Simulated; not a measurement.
A relaxation computed with an electronic-structure code, from input to last step.

```yaml
crystal:
  lattice:
    - [5.5891044664, 0.0, 0.0]
    - [0.0, 5.5891044664, 0.0]
    - [0.0, 0.0, 5.5891044664]
  atoms:
    - { symbol: K, position: [0.0, 0.0, 0.0] }
    - { symbol: K, position: [0.5, 0.5, 0.5] }
    - { symbol: Nb, position: [0.0, 0.5, 0.25] }
    - { symbol: Nb, position: [0.0, 0.5, 0.75] }
    - { symbol: Nb, position: [0.25, 0.0, 0.5] }
    - { symbol: Nb, position: [0.75, 0.0, 0.5] }
    - { symbol: Nb, position: [0.5, 0.75, 0.0] }
    - { symbol: Nb, position: [0.5, 0.25, 0.0] }
basis:
  ecutwfc: 420
kpoints:
  mp_grid: { grid: [4, 4, 4] }
hamiltonian:
  xc: pbe
scf:
  occupations: { method: gaussian, width: 0.1 }
  lower_state_search: "off"
output:
  forces: true
  stress: true
  eigenvalues: true
relax:
  adjacent_minimum: "off"
  f_tol: 0.04
  max_steps: 70
  cell: { stress_tol: 0.4 }
```

```bash
dft run input.yaml --threads 1 --pin off --max-ram 2560MiB --backend cpu --events-out ev --progress --plain --runs-dir out
```

These are results of DFT PBE, scalar-relativistic, plane waves, PAW, not measurements.

Of 5 frames 5 are shown, positions in Å and forces in eV/Å; the SCF threshold varies from step to step. Steps run on the plane waves of an earlier cell, with a Pulay correction in the pressure. The basis is chosen afresh for the last frame, the zero of the energies, and at times for earlier ones too; energy and pressure step there, also at an unchanged geometry. The mark taken_back stands on steps that the optimiser undid.

```xyz
8
Lattice="5.5891 0.0000 0.0000 0.0000 5.5891 0.0000 0.0000 0.0000 5.5891" Properties=species:S:1:pos:R:3:forces:R:3 pbc="T T T" step=1 free_energy_over_end_meV_per_atom=26.22 pressure_GPa=-5.36
K     0.0000    0.0000    0.0000    0.0000    0.0000    0.0000
K     2.7946    2.7946    2.7946    0.0000    0.0000    0.0000
Nb    0.0000    2.7946    1.3973    0.0000    0.0000    0.0000
Nb    0.0000    2.7946    4.1918    0.0000    0.0000    0.0000
Nb    1.3973    0.0000    2.7946    0.0000    0.0000    0.0000
Nb    4.1918    0.0000    2.7946    0.0000    0.0000    0.0000
Nb    2.7946    4.1918    0.0000    0.0000    0.0000    0.0000
Nb    2.7946    1.3973    0.0000    0.0000    0.0000    0.0000
8
Lattice="5.3278 0.0000 0.0000 0.0000 5.3278 0.0000 0.0000 0.0000 5.3278" Properties=species:S:1:pos:R:3:forces:R:3 pbc="T T T" step=2 free_energy_over_end_meV_per_atom=31.48 pressure_GPa=7.48 taken_back
K     0.0000    0.0000    0.0000    0.0000    0.0000    0.0000
K     2.6639    2.6639    2.6639    0.0000    0.0000    0.0000
Nb    0.0000    2.6639    1.3320    0.0000    0.0000    0.0000
Nb    0.0000    2.6639    3.9959    0.0000    0.0000    0.0000
Nb    1.3320    0.0000    2.6639    0.0000    0.0000    0.0000
Nb    3.9959    0.0000    2.6639    0.0000    0.0000    0.0000
Nb    2.6639    3.9959    0.0000    0.0000    0.0000    0.0000
Nb    2.6639    1.3320    0.0000    0.0000    0.0000    0.0000
8
Lattice="5.4738 0.0000 0.0000 0.0000 5.4738 0.0000 0.0000 0.0000 5.4738" Properties=species:S:1:pos:R:3:forces:R:3 pbc="T T T" step=3 free_energy_over_end_meV_per_atom=0.18 pressure_GPa=-0.65
K     0.0000    0.0000    0.0000    0.0000    0.0000    0.0000
K     2.7369    2.7369    2.7369    0.0000    0.0000    0.0000
Nb    0.0000    2.7369    1.3685    0.0000    0.0000    0.0000
Nb    0.0000    2.7369    4.1054    0.0000    0.0000    0.0000
Nb    1.3685    0.0000    2.7369    0.0000    0.0000    0.0000
Nb    4.1054    0.0000    2.7369    0.0000    0.0000    0.0000
Nb    2.7369    4.1054    0.0000    0.0000    0.0000    0.0000
Nb    2.7369    1.3685    0.0000    0.0000    0.0000    0.0000
8
Lattice="5.4587 0.0000 0.0000 0.0000 5.4587 0.0000 0.0000 0.0000 5.4587" Properties=species:S:1:pos:R:3:forces:R:3 pbc="T T T" step=4 free_energy_over_end_meV_per_atom=-0.15 pressure_GPa=0.08
K     0.0000    0.0000    0.0000    0.0000    0.0000    0.0000
K     2.7293    2.7293    2.7293    0.0000    0.0000    0.0000
Nb    0.0000    2.7293    1.3647    0.0000    0.0000    0.0000
Nb    0.0000    2.7293    4.0940    0.0000    0.0000    0.0000
Nb    1.3647    0.0000    2.7293    0.0000    0.0000    0.0000
Nb    4.0940    0.0000    2.7293    0.0000    0.0000    0.0000
Nb    2.7293    4.0940    0.0000    0.0000    0.0000    0.0000
Nb    2.7293    1.3647    0.0000    0.0000    0.0000    0.0000
8
Lattice="5.4587 0.0000 0.0000 0.0000 5.4587 0.0000 0.0000 0.0000 5.4587" Properties=species:S:1:pos:R:3:forces:R:3 pbc="T T T" step=5 free_energy_over_end_meV_per_atom=0.00 pressure_GPa=0.07
K     0.0000    0.0000    0.0000    0.0000    0.0000    0.0000
K     2.7293    2.7293    2.7293    0.0000    0.0000    0.0000
Nb    0.0000    2.7293    1.3647    0.0000    0.0000    0.0000
Nb    0.0000    2.7293    4.0940    0.0000    0.0000    0.0000
Nb    1.3647    0.0000    2.7293    0.0000    0.0000    0.0000
Nb    4.0940    0.0000    2.7293    0.0000    0.0000    0.0000
Nb    2.7293    4.0940    0.0000    0.0000    0.0000    0.0000
Nb    2.7293    1.3647    0.0000    0.0000    0.0000    0.0000
```

The start puts this composition into another compound's structure type, which needn't suit it. At the end the space group is Pm-3n (tolerance 0.05 Å).

It took 31 s on 1 thread of Arm Neoverse V2 (shared host), peak memory 0.43 GiB.

The k mesh is coarse.